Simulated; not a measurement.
Al started on a B site and Al started on a B site, 7.83 Å apart at the start in zincblende BP, 64 atoms, charge 0

Method: DFT, PBEsol, PAW, plane waves.

Input file:

```yaml
crystal:
  lattice:
    - [9.040378, 0.000000, 0.000000]
    - [0.000000, 9.040378, 0.000000]
    - [0.000000, 0.000000, 9.040378]
  atoms:
    - { symbol: Al, position: [0.997921, 0.001180, 0.000785] }
    - { symbol: Al, position: [0.497517, 0.499216, 0.500533] }
    - { symbol: B, position: [0.997809, 0.001815, 0.498435] }
    - { symbol: B, position: [0.998002, 0.497078, 0.995299] }
    - { symbol: B, position: [0.000505, 0.502530, 0.500130] }
    - { symbol: B, position: [0.500304, 0.002668, 0.997940] }
    - { symbol: B, position: [0.503361, 0.000538, 0.502387] }
    - { symbol: B, position: [0.499203, 0.497966, 0.003076] }
    - { symbol: B, position: [0.252679, 0.248265, 0.002093] }
    - { symbol: B, position: [0.249863, 0.250513, 0.498438] }
    - { symbol: B, position: [0.249568, 0.751915, 0.999271] }
    - { symbol: B, position: [0.246603, 0.754467, 0.497910] }
    - { symbol: B, position: [0.750953, 0.252658, 0.000870] }
    - { symbol: B, position: [0.748775, 0.249775, 0.498120] }
    - { symbol: B, position: [0.749835, 0.751063, 0.003012] }
    - { symbol: B, position: [0.748429, 0.748298, 0.505290] }
    - { symbol: B, position: [0.249387, 0.000347, 0.249011] }
    - { symbol: B, position: [0.251271, 0.001297, 0.751626] }
    - { symbol: B, position: [0.250998, 0.499043, 0.251095] }
    - { symbol: B, position: [0.248572, 0.498986, 0.751380] }
    - { symbol: B, position: [0.751815, 0.998675, 0.250169] }
    - { symbol: B, position: [0.752414, 0.000487, 0.748391] }
    - { symbol: B, position: [0.749157, 0.500778, 0.248129] }
    - { symbol: B, position: [0.748352, 0.498297, 0.751649] }
    - { symbol: B, position: [0.996992, 0.245441, 0.248493] }
    - { symbol: B, position: [0.999127, 0.248511, 0.750679] }
    - { symbol: B, position: [0.998818, 0.747322, 0.248894] }
    - { symbol: B, position: [0.998210, 0.749122, 0.750197] }
    - { symbol: B, position: [0.501626, 0.252124, 0.251379] }
    - { symbol: B, position: [0.497116, 0.248697, 0.746245] }
    - { symbol: B, position: [0.499595, 0.750225, 0.251847] }
    - { symbol: B, position: [0.498127, 0.749471, 0.750588] }
    - { symbol: P, position: [0.120734, 0.124342, 0.125739] }
    - { symbol: P, position: [0.124042, 0.122645, 0.626019] }
    - { symbol: P, position: [0.123605, 0.623693, 0.123209] }
    - { symbol: P, position: [0.125579, 0.627255, 0.627065] }
    - { symbol: P, position: [0.620328, 0.125348, 0.128925] }
    - { symbol: P, position: [0.623829, 0.124364, 0.627466] }
    - { symbol: P, position: [0.626554, 0.625507, 0.126034] }
    - { symbol: P, position: [0.625659, 0.623167, 0.622933] }
    - { symbol: P, position: [0.373999, 0.373947, 0.126613] }
    - { symbol: P, position: [0.376092, 0.372839, 0.623686] }
    - { symbol: P, position: [0.375604, 0.872286, 0.123036] }
    - { symbol: P, position: [0.373409, 0.873891, 0.624661] }
    - { symbol: P, position: [0.872896, 0.377341, 0.124564] }
    - { symbol: P, position: [0.869927, 0.375205, 0.629427] }
    - { symbol: P, position: [0.876481, 0.872970, 0.126566] }
    - { symbol: P, position: [0.878476, 0.873276, 0.623417] }
    - { symbol: P, position: [0.375798, 0.123212, 0.371653] }
    - { symbol: P, position: [0.374831, 0.126473, 0.873519] }
    - { symbol: P, position: [0.375739, 0.624378, 0.377860] }
    - { symbol: P, position: [0.373041, 0.625694, 0.874679] }
    - { symbol: P, position: [0.874348, 0.125443, 0.376340] }
    - { symbol: P, position: [0.878745, 0.122337, 0.876020] }
    - { symbol: P, position: [0.876399, 0.623415, 0.375119] }
    - { symbol: P, position: [0.872868, 0.623081, 0.875024] }
    - { symbol: P, position: [0.125978, 0.376287, 0.375474] }
    - { symbol: P, position: [0.127726, 0.374018, 0.873940] }
    - { symbol: P, position: [0.123666, 0.876852, 0.377520] }
    - { symbol: P, position: [0.128820, 0.873271, 0.878344] }
    - { symbol: P, position: [0.621938, 0.378707, 0.373585] }
    - { symbol: P, position: [0.623116, 0.374813, 0.876465] }
    - { symbol: P, position: [0.625982, 0.873671, 0.374029] }
    - { symbol: P, position: [0.620649, 0.870910, 0.871037] }
  symmetry: { detect: false }
kpoints:
  mp_grid: { grid: [1, 1, 1], shift: [0.25, 0.25, 0.25] }
hamiltonian:
  xc: pbesol
scf:
  occupations: { method: fermi_dirac, width: 0.01 }
relax:
  f_tol: 0.03
  max_steps: 80
  escape_saddle: false
  adjacent_minimum: "off"
output:
  forces: true
  eigenvalues: true
  populations: true
```

Command:

```sh
dft run in.yaml --threads 8 --pin off --max-ram 13300MiB --runs-dir r --events-out ev --progress --plain
```

Output (machine lines and repeated set-up lines are left out; […] marks rows cut from tables):

```
Pseudopotentials: kind: paw
Functional definition: PBEsol
  exchange = pbesol_x
  correlation = pbesol_c
Crystal: 64 atoms, lattice volume = 738.856 Å³
Basis set: ecut = 420 eV, 14411 PW (Γ), exchange–correlation on 128×128×128 points (8 copies of the dense FFT grid, shifted against one another)
Bands: 192, of which v1, the nominal top of the filled ones, is band 128 counted from 1 (127 counted from 0)
Symmetry: 1 space group operations
k-points: 1
Non-local potential: Al, projectors of the file, l = 0: 2, l = 1: 2, l = 2: 1
Non-local potential: B, projectors of the file, l = 0: 2, l = 1: 2, l = 2: 1
Non-local potential: P, projectors of the file, l = 0: 2, l = 1: 2, l = 2: 2
PAW form: soft (Blöchl's): semilocal exchange-correlation on the pseudo side does not see the compensation charge
PAW frozen core: Al, regenerated for the run's functional, and the local potential with it (the file was generated under x = pbe(κ = 0.804, μ = 0.2195149727645171), c = pbe(β = 0.06672455060314922))
PAW frozen core: B, regenerated for the run's functional, and the local potential with it (the file was generated under x = pbe(κ = 0.804, μ = 0.2195149727645171), c = pbe(β = 0.06672455060314922))
PAW frozen core: P, regenerated for the run's functional, and the local potential with it (the file was generated under x = pbe(κ = 0.804, μ = 0.2195149727645171), c = pbe(β = 0.06672455060314922))
PAW one-centre angular grid: Al, 110 points (default); XC on 64 Gauss nodes
PAW one-centre angular grid: B, 110 points (default); XC on 64 Gauss nodes
[…]
Initial density: superposition of atomic densities (neutral atoms: chi_scale 0, normalization atom), corrected by the library's trained network
Initial wavefunctions: pseudopotential atomic-orbital guess
Functional: x = pbesol(κ = 0.804, μ = 0.12345679012345678), c = pbesol(β = 0.046)
SCF iter   1: F=—  HF=-29325.795684 eV  |F-HF|=—  |Δ(HF+E_count)|=         —  Δρ=5.52e-3  dr2=2.61e-1  ethr=1.77e-3  ⟨swp⟩=8.0  Hψ=974  notcnv=0  defer=25
[…]
SCF iter   2: F=—  HF=-29325.744057 eV  |F-HF|=—  |Δ(HF+E_count)|=   5.16e-2  Δρ=2.90e-3  dr2=6.42e-2  ethr=1.02e-4  ⟨swp⟩=2.0  Hψ=227  notcnv=0  defer=58
[…]
SCF 1 converged in 6 iterations: F = -29325.729373 eV  dr2 = 1.48e-7
  greatest PAW one-centre occupation: 0.788 electrons in one spin orbital (limit 2), on the P atom at site 53 (counted from 0), in its partial waves of l = 0
relax step   1: F+E_penalty+E_count = -29325.72937304 eV  Δ(F+E_penalty+E_count) = +0.000e0 eV  max|allowed force component| = 6.048e0 eV/Å  Δτ_max = 0.0000 Å  (6 SCF iters, dr2 threshold 2.25e-5 eV, accepted)
Initial density: handed on by an earlier stage of this run
Initial wavefunctions: those handed on with the density
[…]
preconditioner: auto → Resta (q_TF=auto, 2.287 Å⁻¹)  ε∞=5.2  [insulator: Δε(μ)=1.751 eV  Ē_g=10.702 eV  σ=0.010 eV  W_gap=1.00  n_scr=146 (ndim 8)  ℏωp=21.9 eV  f_vac=0.000  D(μ)=0.00/eV (n_scr^D=0)  ε∞_Penn≈5.2]
[…]
SCF 2 converged in 5 iterations: F = -29333.412367 eV  dr2 = 1.23e-5
  greatest PAW one-centre occupation: 0.779 electrons in one spin orbital (limit 2), on the P atom at site 53 (counted from 0), in its partial waves of l = 0
relax step   2: F+E_penalty+E_count = -29333.41236695 eV  Δ(F+E_penalty+E_count) = -7.683e0 eV  max|allowed force component| = 1.442e0 eV/Å  Δτ_max = 0.1987 Å  (5 SCF iters, dr2 threshold 1.00e-4 eV, accepted)
[…]
preconditioner: auto → Resta (q_TF=auto, 2.287 Å⁻¹)  ε∞=5.2  [insulator: Δε(μ)=1.729 eV  Ē_g=10.704 eV  σ=0.010 eV  W_gap=1.00  n_scr=146 (ndim 8)  ℏωp=21.9 eV  f_vac=0.000  D(μ)=0.00/eV (n_scr^D=0)  ε∞_Penn≈5.2]
[…]
relax step   3: F+E_penalty+E_count = -29334.23185634 eV  Δ(F+E_penalty+E_count) = -8.195e-1 eV  max|allowed force component| = 2.097e-1 eV/Å  Δτ_max = 0.0964 Å  (5 SCF iters, dr2 threshold 1.00e-4 eV, accepted)
[…]
preconditioner: auto → Resta (q_TF=auto, 2.287 Å⁻¹)  ε∞=5.2  [insulator: Δε(μ)=1.739 eV  Ē_g=10.694 eV  σ=0.010 eV  W_gap=1.00  n_scr=146 (ndim 8)  ℏωp=21.9 eV  f_vac=0.000  D(μ)=0.00/eV (n_scr^D=0)  ε∞_Penn≈5.2]
[…]
SCF 4 converged in 4 iterations: F = -29334.231302 eV  dr2 = 1.67e-6
  greatest PAW one-centre occupation: 0.777 electrons in one spin orbital (limit 2), on the P atom at site 41 (counted from 0), in its partial waves of l = 0
relax step   4: F+E_penalty+E_count = -29334.23130237 eV  Δ(F+E_penalty+E_count) = +5.540e-4 eV  max|allowed force component| = 3.119e-1 eV/Å  Δτ_max = 0.0217 Å  (4 SCF iters, dr2 threshold 2.75e-6 eV, rejected (line search))
[…]
preconditioner: auto → Resta (q_TF=auto, 2.287 Å⁻¹)  ε∞=5.2  [insulator: Δε(μ)=1.743 eV  Ē_g=10.695 eV  σ=0.010 eV  W_gap=1.00  n_scr=146 (ndim 8)  ℏωp=21.9 eV  f_vac=0.000  D(μ)=0.00/eV (n_scr^D=0)  ε∞_Penn≈5.2]
[…]
SCF 5 converged in 5 iterations: F = -29334.246925 eV  dr2 = 6.84e-8
  greatest PAW one-centre occupation: 0.777 electrons in one spin orbital (limit 2), on the P atom at site 59 (counted from 0), in its partial waves of l = 0
relax step   5: F+E_penalty+E_count = -29334.24692469 eV  Δ(F+E_penalty+E_count) = -1.507e-2 eV  max|allowed force component| = 5.473e-2 eV/Å  Δτ_max = 0.0106 Å  (5 SCF iters, accepted)
[…]
preconditioner: auto → Resta (q_TF=auto, 2.287 Å⁻¹)  ε∞=5.2  [insulator: Δε(μ)=1.745 eV  Ē_g=10.694 eV  σ=0.010 eV  W_gap=1.00  n_scr=146 (ndim 8)  ℏωp=21.9 eV  f_vac=0.000  D(μ)=0.00/eV (n_scr^D=0)  ε∞_Penn≈5.2]
[…]
SCF iter   4: F=—  HF=-29334.249932 eV  |F-HF|=—  |Δ(HF+E_count)|=   3.49e-4  Δρ=6.44e-6  dr2=2.80e-7  ethr=3.18e-9  ⟨swp⟩=2.0  Hψ=252  notcnv=0  defer=58
SCF iter   5: F=-29334.249932 eV  HF=-29334.249932 eV  |F-HF|=4.37e-11  |Δ(HF+E_count)|=   6.85e-9  Δρ=1.66e-6  dr2=1.78e-8  ethr=3.91e-11  ⟨swp⟩=12.0  Hψ=999  notcnv=0
SCF 6 converged in 5 iterations: F = -29334.249932 eV  dr2 = 1.78e-8
relax step   6: F+E_penalty+E_count = -29334.24993190 eV  Δ(F+E_penalty+E_count) = -3.007e-3 eV  max|allowed force component| = 2.080e-2 eV/Å  Δτ_max = 0.0086 Å  (5 SCF iters, accepted)
SCF converged after 5 iterations
Free energy (F): -29334.249932 eV
Harris-Foulkes:  -29334.249932 eV  (|F-HF|=4.37e-11)
Internal energy: -29334.249932 eV  (E = F + TS)
E sigma→0 (E₀):  -29334.249932 eV
Fermi energy:    10.201056 eV
--- Per-component energies (eV) ---
  E_band       = 776.361257
  E_kinetic    = 3899.485750
  E_local      = -2175.468776  (includes V_loc(G=0)·N_el)
  E_nonlocal   = 1460.426452
  E_hartree    = 576.004434
  E_xc         = -3051.533106
  E_vxc        = -3222.293961  (∫ρ·V_xc dr)
  E_paw        = -20911.970911  (= ΣΔE_a)
  E_vpaw       = -337.796374  (= ΣTr[D̂ρ^β])
  E_aug_tail   = 0.000007  (compensation charges beyond the density's cutoff)
  E_ewald      = -9133.148462
  E_core_change = 1.954680  (= ΣΔE_core)
  E_smearing   = -0.000000  (= −TS)
  E_closure    = -0.000000  (closes the sum)
  Σ components = -29334.249932   (vs F -29334.249932, Δ=0.00e0)
--- Forces (eV/Å), atoms counted from 1 ---
  atom   1  Al     0.00687238     0.02079889     0.01224325
  atom   2  Al     0.01921482     0.01140275     0.00582754
  atom   3  B      0.00153202    -0.00001227     0.00233057
  atom   4  B      0.00015919     0.00082780     0.00257920
  atom   5  B     -0.00069301     0.00311974    -0.00045428
  atom   6  B     -0.00100664     0.00107335     0.00127566
  atom   7  B     -0.00060934     0.00097826    -0.00118169
  atom   8  B     -0.00091978     0.00203526    -0.00168633
  atom   9  B      0.00206908    -0.00131574    -0.00113159
  atom  10  B      0.00130088    -0.00076453     0.00157706
  atom  11  B     -0.00014834     0.00091943    -0.00114173
  atom  12  B      0.00146919    -0.00261769     0.00003632
  atom  13  B     -0.00247226     0.00189289    -0.00012146
  atom  14  B      0.00172247    -0.00506104    -0.00260409
  atom  15  B      0.00222591    -0.00207100     0.00203823
  atom  16  B      0.00140361     0.00127352    -0.00282889
  atom  17  B     -0.00142435    -0.00202107     0.00213789
  atom  18  B      0.00105544    -0.00268991    -0.00160006
  atom  19  B     -0.00027617     0.00038612     0.00014573
  atom  20  B     -0.00139383    -0.00337091     0.00198723
  atom  21  B     -0.00215623    -0.00096235     0.00043373
  atom  22  B     -0.00063056    -0.00279716     0.00291143
  atom  23  B     -0.00058402    -0.00055478    -0.00095093
  atom  24  B      0.00076071    -0.00250331    -0.00036630
  atom  25  B     -0.00188814     0.00167291     0.00124406
  atom  26  B      0.00033664     0.00165363    -0.00050638
  atom  27  B     -0.00009424     0.00230642    -0.00019050
  atom  28  B      0.00322731     0.00018594    -0.00073946
  atom  29  B      0.00079845     0.00222986    -0.00076022
  atom  30  B     -0.00182473    -0.00128977    -0.00072235
  atom  31  B     -0.00063748     0.00165338    -0.00204192
  atom  32  B     -0.00114094     0.00190150     0.00000176
  atom  33  P     -0.00282910    -0.01236281    -0.00527575
  atom  34  P     -0.00116690    -0.00187032     0.00021876
  atom  35  P     -0.00122368     0.00411373    -0.00044414
  atom  36  P      0.00181567    -0.00126236     0.00063865
  atom  37  P      0.00266318    -0.00126510     0.00082737
  atom  38  P     -0.00037135     0.00138030     0.00003458
  atom  39  P     -0.00117479    -0.00137950     0.00488920
  atom  40  P     -0.00966163    -0.00204313    -0.00480757
  atom  41  P      0.00151291     0.00257966     0.00309532
  atom  42  P     -0.00800946     0.00033586    -0.00005499
  atom  43  P     -0.00235264     0.00115775    -0.00301458
  atom  44  P      0.00206141    -0.00307892    -0.00314893
  atom  45  P      0.00197201     0.00064950    -0.00237888
  atom  46  P      0.00061631     0.00437891    -0.00080638
  atom  47  P      0.00040396    -0.00722591    -0.00396070
  atom  48  P      0.00107104     0.00245076     0.00090178
  atom  49  P      0.00028788     0.00230989    -0.00180271
  atom  50  P      0.00175503    -0.00561463     0.00050820
  atom  51  P     -0.00027919    -0.00455427    -0.00559952
  atom  52  P      0.00138061     0.00019126    -0.00247741
  atom  53  P      0.00225211    -0.00260115    -0.00308012
  atom  54  P     -0.00211018    -0.00125122    -0.00509042
  atom  55  P     -0.00285243     0.00039683     0.00131343
  atom  56  P      0.00261958    -0.00109687     0.00079554
  atom  57  P      0.00179067     0.00261923     0.00002766
  atom  58  P     -0.00394512    -0.00071513     0.00450179
  atom  59  P     -0.00400549     0.00107534    -0.00308784
  atom  60  P     -0.00294988    -0.00443305    -0.00150791
  atom  61  P     -0.00219515    -0.00350450     0.00335455
  atom  62  P     -0.00181931     0.00350626     0.00210368
  atom  63  P     -0.00390711    -0.00175147     0.00263909
  atom  64  P      0.00240238     0.00057543     0.00294668
  max |Σ_I F_I| component: 9.53e-6 eV/Å
--- Band table (eV) ---
  k-point 0: bands = ["-5.8163", "-5.1378", "-5.1375", "-4.9202", "-4.4165", "-4.4162", "-4.1872", "-3.7042", "-3.6887", "-3.6884", "-3.3326", "-3.1087", "-3.1084", "-3.0357", "-2.9020", "-2.9019", "-2.6954", "-2.5934", "-2.5930", "-2.5411", "-2.0478", "-2.0476", "-1.7797", "-1.6263", "-1.6258", "-1.4497", "-1.4496", "-1.4326", "-1.3986", "-1.2856", "-1.2854", "-1.0662", "0.7611", "0.7646", "0.764 …
--- Relaxed structure (6 steps of the walk, 5 accepted, 0 SCFs on fresh bases) ---
  F+E_penalty+E_count = -29334.24993190 eV   max|allowed force component| = 2.080e-2 eV/Å
  atoms:
    - { symbol: Al, position: [0.9997710828083903, -0.0003814986702847117, 0.00036780674728416216] }
    - { symbol: Al, position: [0.4995435134816606, 0.49983117653303527, 0.5003559825447288] }
    - { symbol: B, position: [0.9992341503742688, -0.0005343024118452945, 0.5002088663776354] }
    - { symbol: B, position: [0.9992731555413094, 0.4997066367956044, 0.9999173913776317] }
    - { symbol: B, position: [-0.00042896623108859403, 0.4993697217318602, 0.49998828097584935] }
    - { symbol: B, position: [0.49954279094144327, -0.0005653896932430397, 0.9999377586877894] }
    - { symbol: B, position: [0.49930596959891893, -0.00032238863405983215, 0.4999873153267879] }
    - { symbol: B, position: [0.49933266884585104, 0.4993652420318693, 0.00025392647562948097] }
    - { symbol: B, position: [0.2536298627988771, 0.2539040929362228, 0.0004974068932270462] }
    - { symbol: B, position: [0.24499568931113605, 0.2451126026683059, 0.49986730018740866] }
    - { symbol: B, position: [0.25397566381351694, 0.744886726694058, 0.9998690248500233] }
    - { symbol: B, position: [0.2447342385166975, 0.7541783988999529, 0.49986998893095796] }
    - { symbol: B, position: [0.7448519399278164, 0.2540064429854687, -0.00014002205751991457] }
    - { symbol: B, position: [0.753838358600803, 0.2450680524335075, 0.49985115573595723] }
    - { symbol: B, position: [0.7449561328304561, 0.7452308987794961, -0.0001534131319608004] }
    - { symbol: B, position: [0.7536953673749291, 0.7537832598167701, 0.5005177273503081] }
    - { symbol: B, position: [0.2536846211289464, 2.4456968454310908e-5, 0.25430921265515216] }
    - { symbol: B, position: [0.25392518021169436, -0.0006263645700133011, 0.7455032279471202] }
    - { symbol: B, position: [0.2450057923353008, 0.4993386143414713, 0.245704986197473] }
    - { symbol: B, position: [0.24483546740474352, 0.4993571179225138, 0.7545422354145811] }
    - { symbol: B, position: [0.744797043268412, 0.9993665667385171, 0.2546292760845916] }
    - { symbol: B, position: [0.7450146923767583, -0.00061525384277896, 0.7456282929921276] }
    - { symbol: B, position: [0.753941336536231, 0.499356555552633, 0.24543344119611507] }
    - { symbol: B, position: [0.7536942438242774, 0.4999859218485375, 0.7543872796529254] }
    - { symbol: B, position: [0.999811156348759, 0.25383658340644194, 0.2543667447695883] }
    - { symbol: B, position: [0.9991578682927631, 0.2540294482791874, 0.7454970640317348] }
    - { symbol: B, position: [0.9991767197918842, 0.7449135273510806, 0.25461091860794016] }
    - { symbol: B, position: [0.999165231291958, 0.7451505430737553, 0.745679632633533] }
    - { symbol: B, position: [0.49917147916993054, 0.24511297180084268, 0.24567638353979077] }
    - { symbol: B, position: [0.49919624064672014, 0.2449389348528484, 0.7546323926914079] }
    - { symbol: B, position: [0.49918348644275895, 0.7540616659529918, 0.24551271952548484] }
    - { symbol: B, position: [0.4998410927142606, 0.7537875555942041, 0.7543499323628913] }
    - { symbol: P, position: [0.1408365378469433, 0.14108804394459512, 0.14152774563268528] }
    - { symbol: P, position: [0.12224348914602572, 0.12240949790212531, 0.6245814937154042] }
    - { symbol: P, position: [0.12226846426184798, 0.6240063729701271, 0.12293655310921198] }
    - { symbol: P, position: [0.12387941192912685, 0.6224383818197455, 0.6229196835884316] }
    - { symbol: P, position: [0.623886915411884, 0.12240224139479795, 0.12293348999834328] }
    - { symbol: P, position: [0.6222579490994873, 0.12408281259410106, 0.6229310719619121] }
    - { symbol: P, position: [0.6222695816150082, 0.6224403345852344, 0.1245424267452675] }
    - { symbol: P, position: [0.6408929736055557, 0.6409691808381676, 0.6415409821137026] }
    - { symbol: P, position: [0.3768851000025394, 0.3770247669284125, 0.12471733748249267] }
    - { symbol: P, position: [0.3589908809634531, 0.35905386803995837, 0.6408622323414405] }
    - { symbol: P, position: [0.3755637179084172, 0.8772349244917161, 0.12292472512054264] }
    - { symbol: P, position: [0.37709116018409994, 0.8757136292510698, 0.6229569971185492] }
    - { symbol: P, position: [0.8771016382027828, 0.375677144287207, 0.12290400743813622] }
    - { symbol: P, position: [0.875518166833132, 0.3772191401670139, 0.6229529467814375] }
    - { symbol: P, position: [0.8589298077681444, 0.8591295973639373, 0.14092093681172613] }
    - { symbol: P, position: [0.8768835079384234, 0.8770346283810357, 0.6246903540268689] }
    - { symbol: P, position: [0.37690261540067815, 0.12413988234364032, 0.3775909741465543] }
    - { symbol: P, position: [0.3755025599110162, 0.12244589404845267, 0.8778122605305402] }
    - { symbol: P, position: [0.35889429724411537, 0.6404103071507208, 0.3596904219388641] }
    - { symbol: P, position: [0.37714379901982814, 0.6223266254433764, 0.8762332854362948] }
    - { symbol: P, position: [0.8770335095533285, 0.12246516811151249, 0.3762535870696311] }
    - { symbol: P, position: [0.8590459942992631, 0.14022300377239147, 0.859720564836795] }
    - { symbol: P, position: [0.8755710839831715, 0.6223371227843505, 0.37778534975029054] }
    - { symbol: P, position: [0.8768595863777288, 0.6242280221247398, 0.8775884325479636] }
    - { symbol: P, position: [0.12403809120945378, 0.37700668462329173, 0.3775817261704165] }
    - { symbol: P, position: [0.1222413248367979, 0.3757291676207566, 0.8776955799602847] }
    - { symbol: P, position: [0.12221665089765922, 0.8773071736549926, 0.3761868678722527] }
    - { symbol: P, position: [0.14026989250991076, 0.8590460862040094, 0.859607697440546] }
    - { symbol: P, position: [0.6401165094685861, 0.3592089074131826, 0.35957481632853505] }
    - { symbol: P, position: [0.6222948350327394, 0.37719067671350703, 0.8762169303465714] }
    - { symbol: P, position: [0.6222736977156038, 0.875676801376622, 0.37778687858244586] }
    - { symbol: P, position: [0.6240049795028647, 0.877081393487804, 0.8775004054816666] }
--- Löwdin populations: 64 sites ---
  site symbol       q [e]
     0     Al      2.6878
     1     Al      2.6878
[…]
    62      P      4.2272
    63      P      4.2257
  spilling = 0.007922 (of n_electrons = 256.000000)
```

Absolute energies hang on the potentials; compare differences alone.

One k point and one spin start were run, so the state needn't be the lowest, and an added charge can sit in a band of the host.

Time: 24 s of wall time on 8 threads of an EPYC 7R43 processor, on a host shared with other runs; peak host memory 1.2 GiB.
